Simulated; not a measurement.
**LuN (rocksalt): how the settings move a single-point run**

Aim: see which settings change the result for LuN (rocksalt), by how much, and at what cost.

Computed with an electronic-structure code (reference: DFT PBE, scalar-relativistic, plane waves, PAW, unless a step's input says otherwise).

1 further run of the same task is left out (for a known fault of the program).

**1. Starting point**

Symmetry: Fm-3m, No. 225, cubic system. The conventional cell has a = 4.766 Å, b = 4.766 Å, c = 4.766 Å, α = 90.00°, β = 90.00°, γ = 90.00°. Lu (site symmetry m-3m) is surrounded by 6 N at 2.38 Å. Around N (site symmetry m-3m) lie 6 Lu at 2.38 Å.

Coordinates:

```
Lu N
1.0
     0.00000    2.38300    2.38300
     2.38300    0.00000    2.38300
     2.38300    2.38300    0.00000
Lu N
1 1
Direct
  0.50000 0.50000 0.50000
  0.00000 0.00000 0.00000
```

**2. Reference**

File input.yaml:

```yaml
crystal:
  lattice:
    - [0.0, 2.3829990674, 2.3829990674]
    - [2.3829990674, 0.0, 2.3829990674]
    - [2.3829990674, 2.3829990674, 0.0]
  atoms:
    - { symbol: Lu, position: [0.5, 0.5, 0.5] }
    - { symbol: "N", position: [0.0, 0.0, 0.0] }
basis:
  ecutwfc: 420
  ecutrho_ratio: 4
kpoints:
  mp_grid: { grid: [8, 8, 8] }
hamiltonian:
  xc: pbe
scf:
  occupations: { method: gaussian, width: 0.05 }
output:
  forces: true
  stress: true
  eigenvalues: true
```

Launch:

```console
$ dft run input.yaml --threads 4 --pin off --max-ram 6144MiB --backend cpu --events-out ev --progress --plain --runs-dir out
```

Excerpt of the output:

```text
[...]
Basis set: ecut = 420 eV, 531 PW (Γ), exchange–correlation on 48×48×48 points (8 copies of the dense FFT grid, shifted against one another)
[...]
k-points: 29 of 512
[...]
SCF iter   1: F=—  HF=-15119.950588 eV  |F-HF|=—  |Δ(HF+E_count)|=         —  Δρ=6.93e-4  dr2=6.90e-5  ethr=1.77e-3  ⟨swp⟩=5.2  Hψ=3122  notcnv=0
preconditioner: auto → none  [insulator: Δε(μ)=0.084 eV  Ē_g=14.385 eV  σ=0.050 eV  W_gap=0.76  n_scr=14 (ndim 8)  ℏωp=37.8 eV  f_vac=0.000  D(μ)=0.13/eV (n_scr^D=0)  ε∞_Penn≈7.9]
SCF iter   2: F=—  HF=-15119.948206 eV  |F-HF|=—  |Δ(HF+E_count)|=   2.38e-3  Δρ=2.68e-4  dr2=6.33e-6  ethr=2.30e-7  ⟨swp⟩=4.5  Hψ=2066  notcnv=0
[...]
SCF iter   5: F=—  HF=-15119.948195 eV  |F-HF|=—  |Δ(HF+E_count)|=   6.84e-8  Δρ=3.32e-5  dr2=5.14e-8  ethr=6.61e-10  ⟨swp⟩=2.4  Hψ=995  notcnv=0
SCF iter   6: F=-15119.948195 eV  HF=-15119.948195 eV  |F-HF|=1.55e-8  |Δ(HF+E_count)|=   5.89e-8  Δρ=5.71e-6  dr2=3.56e-9  ethr=1.71e-10  ⟨swp⟩=8.0  Hψ=3314  notcnv=0
[...]
SCF converged after 6 iterations
Free energy (F): -15119.948195 eV
[...]
E sigma→0 (E₀):  -15119.948116 eV
[...]
Fermi energy:    16.636358 eV
[...]
  P = ⅓ Tr σ = -0.4988 GPa (-4.988 kbar)
[...]
```

Wall time 0.76 s (4 threads of Arm Neoverse N1, shared host); peak memory 0.29 GiB.

**3. Variant: basis.precision f64, eigensolver.kind davidson, n_extra_bands 2**

input.yaml, as its differences from that of step 2:

```diff
@@ -11,2 +11,3 @@
   ecutrho_ratio: 4
+  precision: f64
 kpoints:
@@ -17,2 +18,4 @@
   occupations: { method: gaussian, width: 0.05 }
+  eigensolver: { kind: davidson }
+  n_extra_bands: 2
 output:
@@ -20,2 +23 @@
   stress: true
-  eigenvalues: true
```

Launch:

```console
$ dft run input.yaml --threads 4 --pin off --max-ram 6144MiB --backend cpu --events-out ev --progress --plain --runs-dir out
```

Log:

```text
Warning: RAYON_NUM_THREADS=4 ignored (pool sized by the plan → 4); use --threads N
scf.n_extra_bands = 2 over 15 filled bands (N_el = 30.0): the run solves 17 bands
Engine: dft, aarch64-unknown-linux-gnu
Pseudopotentials: kind: paw
Pseudopotential: Lu, paw, valence charge 25, recommended cutoff 420 eV (normal), Lu.paw
Pseudopotential: N, paw, valence charge 5, recommended cutoff 420 eV (normal), N.paw
Functional definition: PBE
  parameter kappa = 0.804
  parameter beta = 0.06672455060314922
  exchange = pbe_x(kappa = kappa, mu = beta*pi^2/3)
  correlation = pbe_c(beta = beta)
Crystal: 2 atoms, lattice volume = 27.065 Å³
Basis set: ecut = 420 eV, 531 PW (Γ), exchange–correlation on 48×48×48 points (8 copies of the dense FFT grid, shifted against one another)
Bands: 17, of which v1, the nominal top of the filled ones, is band 15 counted from 1 (14 counted from 0)
Symmetry: 48 space group operations
Space group: Fm-3m (ITA 225), of the structure as read, at distance tolerance 3.0e-5 Å
k-points: 29 of 512
Non-local potential: Lu, projectors of the file, l = 0: 3, l = 1: 2, l = 2: 2, l = 3: 3
Non-local potential: N, projectors of the file, l = 0: 2, l = 1: 2, l = 2: 1
PAW form: soft (Blöchl's): semilocal exchange-correlation on the pseudo side does not see the compensation charge
PAW one-centre angular grid: Lu, 590 points (default); XC on 64 Gauss nodes
PAW one-centre angular grid: N, 110 points (default); XC on 64 Gauss nodes
Initial density: superposition of atomic densities (neutral atoms: chi_scale 0, normalization atom), corrected by the library's trained network
Initial wavefunctions: pseudopotential atomic-orbital guess
Functional: x = pbe(κ = 0.804, μ = 0.2195149727645171), c = pbe(β = 0.06672455060314922)
SCF iter   1: F=—  HF=-15119.945831 eV  |F-HF|=—  |Δ(HF+E_count)|=         —  Δρ=1.05e-3  dr2=1.91e-4  ethr=1.77e-3  ⟨swp⟩=5.1  Hψ=2117  notcnv=0
preconditioner: auto → none  [insulator: Δε(μ)=0.084 eV  Ē_g=13.065 eV  σ=0.050 eV  W_gap=0.76  n_scr=14 (ndim 8)  ℏωp=37.8 eV  f_vac=0.000  D(μ)=0.13/eV (n_scr^D=0)  ε∞_Penn≈9.4]
SCF iter   2: F=—  HF=-15119.948257 eV  |F-HF|=—  |Δ(HF+E_count)|=   2.43e-3  Δρ=1.17e-3  dr2=3.41e-4  ethr=6.36e-7  ⟨swp⟩=5.6  Hψ=2088  notcnv=0  defer=5
iter 3 solved again at ethr=3.41e-8 eV; its pass at ethr=6.36e-7 eV (dr2=1.02e-5 eV) is discarded
SCF iter   3: F=—  HF=-15119.948190 eV  |F-HF|=—  |Δ(HF+E_count)|=   6.78e-5  Δρ=3.07e-4  dr2=1.09e-5  ethr=3.41e-8  ⟨swp⟩=3.2  Hψ=2202  notcnv=0  defer=1
SCF iter   4: F=—  HF=-15119.948195 eV  |F-HF|=—  |Δ(HF+E_count)|=   5.37e-6  Δρ=9.62e-5  dr2=1.86e-6  ethr=3.41e-8  ⟨swp⟩=3.7  Hψ=1283  notcnv=0
SCF iter   5: F=—  HF=-15119.948195 eV  |F-HF|=—  |Δ(HF+E_count)|=   5.22e-8  Δρ=4.59e-5  dr2=3.11e-7  ethr=6.19e-9  ⟨swp⟩=4.0  Hψ=1605  notcnv=0
SCF iter   6: F=—  HF=-15119.948195 eV  |F-HF|=—  |Δ(HF+E_count)|=   2.32e-7  Δρ=1.45e-5  dr2=1.58e-8  ethr=1.04e-9  ⟨swp⟩=4.0  Hψ=1547  notcnv=0
SCF iter   7: F=-15119.948195 eV  HF=-15119.948195 eV  |F-HF|=4.63e-9  |Δ(HF+E_count)|=   4.88e-8  Δρ=5.75e-6  dr2=4.64e-9  ethr=5.25e-11  ⟨swp⟩=4.3  Hψ=1591  notcnv=0
SCF 1 converged in 7 iterations: F = -15119.948195 eV  dr2 = 4.64e-9
  Residual-converged pass: ⟨swp⟩=2.4  Hψ=976  notcnv=0  max |occ|·‖R‖ = 6.6e-6 eV (tolerance 6.7e-6 eV)  dr2=4.67e-9  dr2_onsite=1.16e-8  max |Δocc| = 1.5e-11
SCF converged after 7 iterations
Free energy (F): -15119.948195 eV
Harris-Foulkes:  -15119.948195 eV  (|F-HF|=4.63e-9)
Internal energy: -15119.948038 eV  (E = F + TS)
E sigma→0 (E₀):  -15119.948116 eV
Entropy (-TS):   -0.000157 eV (-0.078 meV/atom)
Fermi energy:    16.636367 eV
--- Per-component energies (eV) ---
  E_band       = 151.478813
  E_kinetic    = 552.524421
  E_local      = -6177.250867  (includes V_loc(G=0)·N_el)
  E_nonlocal   = 619.583545
  E_hartree    = 2580.226480
  E_xc         = -280.952690
  E_vxc        = -338.259270  (∫ρ·V_xc dr)
  E_paw        = -7500.502443  (= ΣΔE_a)
  E_vpaw       = 334.427458  (= ΣTr[D̂ρ^β])
  E_aug_tail   = 0.000164  (compensation charges beyond the density's cutoff)
  E_ewald      = -4913.576649
  E_smearing   = -0.000157  (= −TS)
  E_closure    = 0.000000  (closes the sum)
  Σ components = -15119.948195   (vs F -15119.948195, Δ=0.00e0)
--- Forces (eV/Å), atoms counted from 1 ---
  atom   1  Lu     0.00000000    -0.00000000    -0.00000000
  atom   2  N     -0.00000000     0.00000000     0.00000000
  max |Σ_I F_I| component: 1.15e-28 eV/Å
--- Stress (GPa, compression-positive) ---
       -0.498630      -0.000000       0.000000
       -0.000000      -0.498630       0.000000
       -0.000000      -0.000000      -0.498630
  P = ⅓ Tr σ = -0.4986 GPa (-4.986 kbar)
```

Wall time 0.8 s (4 threads of Arm Neoverse N1, shared host); peak memory 0.28 GiB.

The changed arithmetic precision, solver and band count doesn't alter the result here (within 0.5 meV/atom). Cost: 7 SCF cycles against 6.

**4. Changed: xc rpbe, scf.algorithm density_mixing**

input.yaml, as its differences from that of step 2:

```diff
@@ -14,5 +14,6 @@
 hamiltonian:
-  xc: pbe
+  xc: rpbe
 scf:
   occupations: { method: gaussian, width: 0.05 }
+  algorithm: density_mixing
 output:
@@ -20,2 +21 @@
   stress: true
-  eigenvalues: true
```

Launch:

```console
$ dft run input.yaml --threads 4 --pin off --max-ram 6144MiB --backend cpu --events-out ev --progress --plain --runs-dir out
```

Log:

```text
Warning: RAYON_NUM_THREADS=4 ignored (pool sized by the plan → 4); use --threads N
[... 4 set-up lines as earlier in the session ...]
Functional definition: RPBE
[... 2 set-up lines as earlier in the session ...]
  exchange = rpbe_x(kappa = kappa, mu = beta*pi^2/3)
[... 1 set-up line as earlier in the session ...]
Crystal: 2 atoms, lattice volume = 27.065 Å³
Basis set: ecut = 420 eV, 531 PW (Γ), exchange–correlation on 48×48×48 points (8 copies of the dense FFT grid, shifted against one another)
Bands: 19, of which v1, the nominal top of the filled ones, is band 15 counted from 1 (14 counted from 0)
[... 2 set-up lines as earlier in the session ...]
k-points: 29 of 512
[... 3 set-up lines as earlier in the session ...]
PAW frozen core: Lu, regenerated for the run's functional, and the local potential with it (the file was generated under x = pbe(κ = 0.804, μ = 0.2195149727645171), c = pbe(β = 0.06672455060314922))
PAW frozen core: N, regenerated for the run's functional, and the local potential with it (the file was generated under x = pbe(κ = 0.804, μ = 0.2195149727645171), c = pbe(β = 0.06672455060314922))
[... 4 set-up lines as earlier in the session ...]
Functional: x = rpbe, c = pbe(β = 0.06672455060314922)
SCF iter   1: F=—  HF=-15133.643959 eV  |F-HF|=—  |Δ(HF+E_count)|=         —  Δρ=3.37e-3  dr2=2.78e-3  ethr=1.77e-3  ⟨swp⟩=5.2  Hψ=3134  notcnv=0
preconditioner: auto → Kerker (q_TF=auto, 2.776 Å⁻¹)  [metal: Δε(μ)=0.002 eV  Ē_g=14.478 eV  σ=0.050 eV  W_gap=0.02  n_scr=14 (ndim 8)  ℏωp=37.8 eV  f_vac=0.000  D(μ)=0.26/eV (n_scr^D=0)]
SCF iter   2: F=—  HF=-15133.641228 eV  |F-HF|=—  |Δ(HF+E_count)|=   2.73e-3  Δρ=1.78e-3  dr2=5.43e-4  ethr=9.28e-6  ⟨swp⟩=2.8  Hψ=1320  notcnv=0
SCF iter   3: F=—  HF=-15133.641169 eV  |F-HF|=—  |Δ(HF+E_count)|=   5.95e-5  Δρ=7.26e-4  dr2=1.13e-4  ethr=1.81e-6  ⟨swp⟩=2.3  Hψ=899  notcnv=0
SCF iter   4: F=—  HF=-15133.641151 eV  |F-HF|=—  |Δ(HF+E_count)|=   1.74e-5  Δρ=2.68e-4  dr2=1.65e-5  ethr=3.77e-7  ⟨swp⟩=2.7  Hψ=1136  notcnv=0
SCF iter   5: F=—  HF=-15133.641140 eV  |F-HF|=—  |Δ(HF+E_count)|=   1.16e-5  Δρ=1.25e-4  dr2=2.88e-6  ethr=5.51e-8  ⟨swp⟩=3.1  Hψ=1192  notcnv=0
SCF iter   6: F=—  HF=-15133.641144 eV  |F-HF|=—  |Δ(HF+E_count)|=   4.30e-6  Δρ=4.31e-5  dr2=2.78e-7  ethr=9.59e-9  ⟨swp⟩=2.2  Hψ=995  notcnv=0
SCF iter   7: F=-15133.641144 eV  HF=-15133.641144 eV  |F-HF|=1.33e-8  |Δ(HF+E_count)|=   9.57e-8  Δρ=1.91e-5  dr2=4.47e-8  ethr=3.33e-10  ⟨swp⟩=6.5  Hψ=2731  notcnv=0
SCF 1 converged in 7 iterations: F = -15133.641144 eV  dr2 = 4.47e-8
SCF converged after 7 iterations
Free energy (F): -15133.641144 eV
Harris-Foulkes:  -15133.641144 eV  (|F-HF|=1.33e-8)
Internal energy: -15133.640843 eV  (E = F + TS)
E sigma→0 (E₀):  -15133.640994 eV
Entropy (-TS):   -0.000301 eV (-0.150 meV/atom)
Fermi energy:    16.794389 eV
--- Per-component energies (eV) ---
  E_band       = 154.771250
  E_kinetic    = 552.946309
  E_local      = -6176.833456  (includes V_loc(G=0)·N_el)
  E_nonlocal   = 617.742003
  E_hartree    = 2581.916109
  E_xc         = -281.704137
  E_vxc        = -338.522437  (∫ρ·V_xc dr)
  E_paw        = -7513.951241  (= ΣΔE_a)
  E_vpaw       = 335.621287  (= ΣTr[D̂ρ^β])
  E_aug_tail   = 0.000166  (compensation charges beyond the density's cutoff)
  E_ewald      = -4913.576649
  E_core_change = -0.179948  (= ΣΔE_core)
  E_smearing   = -0.000301  (= −TS)
  E_closure    = 0.000000  (closes the sum)
  Σ components = -15133.641144   (vs F -15133.641144, Δ=0.00e0)
--- Forces (eV/Å), atoms counted from 1 ---
  atom   1  Lu     0.00000000    -0.00000000     0.00000000
  atom   2  N     -0.00000000     0.00000000    -0.00000000
  max |Σ_I F_I| component: 1.41e-28 eV/Å
--- Stress (GPa, compression-positive) ---
        3.747017       0.000000      -0.000000
        0.000000       3.747017      -0.000000
        0.000000       0.000000       3.747017
  P = ⅓ Tr σ = 3.7470 GPa (37.470 kbar)
```

It took 0.88 s on 4 threads of Arm Neoverse N1, shared host; peak memory 0.3 GiB.

A change of functional puts the total energy on another scale; the pressure goes from -0.5 to 3.7 GPa. At this fixed cell a higher pressure means that this functional prefers a larger volume than the reference.

**5. All runs together**

```
                                                               run     ending   energy change  pressure (GPa)  gap (eV)  force (eV/Å)  cycles    time
                                                         reference  converged               0            -0.5      0.00          0.00       6  0.76 s
1: basis.precision f64, eigensolver.kind davidson, n_extra_bands 2  converged    0.0 meV/atom            -0.5      0.00          0.00       7   0.8 s
                          2: xc rpbe, scf.algorithm density_mixing  converged  not comparable             3.7      0.00          0.00       7  0.88 s
```

Residual by cycle in the longest SCF loop of each run; runs are numbered as in the table. The quantity is the density residual dr2, in eV.

```
cycle  reference   run 1    run 2
    1     6.9e-5  1.9e-4  0.00278
    2     6.3e-6  3.4e-4   5.4e-4
    3     3.7e-6  1.1e-5   1.1e-4
    4     2.0e-7  1.9e-6   1.7e-5
    5     5.1e-8  3.1e-7   2.9e-6
    6     3.6e-9  1.6e-8   2.8e-7
    7          -  4.6e-9   4.5e-8
```

What this shows: «basis.precision f64, eigensolver.kind davidson, n_extra_bands 2» leaves the energy as it was. The pressure spans -0.5 to 3.7 GPa over the reference and the converged variants.
